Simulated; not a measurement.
Level of theory: DFT PBE, scalar-relativistic, plane waves, PAW. Settings: cutoff 420 eV, Γ-centred meshes spaced at most about 0.3 Å⁻¹, and about 0.25 Å⁻¹ or finer for metals (2π included), Gaussian smearing. No spin polarisation.

The zero of energy is the elements' standard structures at the same level (O₂ as a molecule); no fitted shifts are applied. The references include grey tin.

These are static total energies at zero pressure. Only the structures computed here compete, so a lower one can exist. An odd number of electrons in the primitive cell allows no gap without spin; a larger cell or a magnetic state could open one. The cell is a metal run without spin; a magnetic state may lie lower. No Hubbard U is applied to the 3d shell of Cu.

A search for Cu₅SnO₂ gave 6 distinct relaxed structures. Coordination counts Cu or Sn atoms around O (for each partner element, those within 1.25 times its shortest distance or 1.15 times the sum of covalent radii, where it is the nearest in units of that sum or under 1.3). Cells relaxed within their symmetry can be saddle points.

**Question.** What is the best candidate for Cu₅SnO₂?

**Answer.** The one with space group P-3m1 (No. 164), reached from: a cell proposed by chemical analogy. It has a = 3.119 Å, c = 13.387 Å, 14.1 Å³/atom, no gap on the mesh. Cu on a site of symmetry 3m has 1 O at 2.16 Å and 3 Cu at 2.46 Å; Cu on a second site of symmetry 3m is surrounded by 6 Cu at 2.46–2.48 Å; around Sn lie 6 O at 2.14 Å and 6 Sn at 3.12 Å; O is surrounded by 3 Sn at 2.14 Å and 1 Cu at 2.16 Å; 1 more site not described. Its energy over the elements is −0.19 eV/atom. It lies below the elements, which doesn't yet make it stable against other compounds or structures. An observed structure of this formula, if there is one, may be missing.

```cif
data_structure
_symmetry_space_group_name_H-M 'P-3m1'
_symmetry_Int_Tables_number 164
_cell_length_a 3.1188
_cell_length_b 3.1188
_cell_length_c 13.3872
_cell_angle_alpha 90.000
_cell_angle_beta 90.000
_cell_angle_gamma 120.000
_cell_volume 112.77
loop_
_atom_site_label
_atom_site_type_symbol
_atom_site_symmetry_multiplicity
_atom_site_Wyckoff_symbol
_atom_site_fract_x
_atom_site_fract_y
_atom_site_fract_z
_atom_site_occupancy
Cu1 Cu 2 d 0.66667 0.33333 0.75292 1
Cu2 Cu 2 d 0.66667 0.33333 0.37271 1
Cu3 Cu 1 b 0.00000 0.00000 0.50000 1
Sn1 Sn 1 a 0.00000 0.00000 0.00000 1
O1 O 2 d 0.66667 0.33333 0.91395 1
```

**Question.** How much higher is the P-3m1 structure with 14.0 Å³/atom and coordination O 4 (reached from: a cell proposed by chemical analogy)?

**Answer.** 110 meV/atom. It has no gap on its mesh.

**Question.** How much higher is the I4/mmm structure with 13.8 Å³/atom and coordination O 4 (reached from: a cell proposed by chemical analogy)?

**Answer.** 88 meV/atom. It has no gap on its mesh.
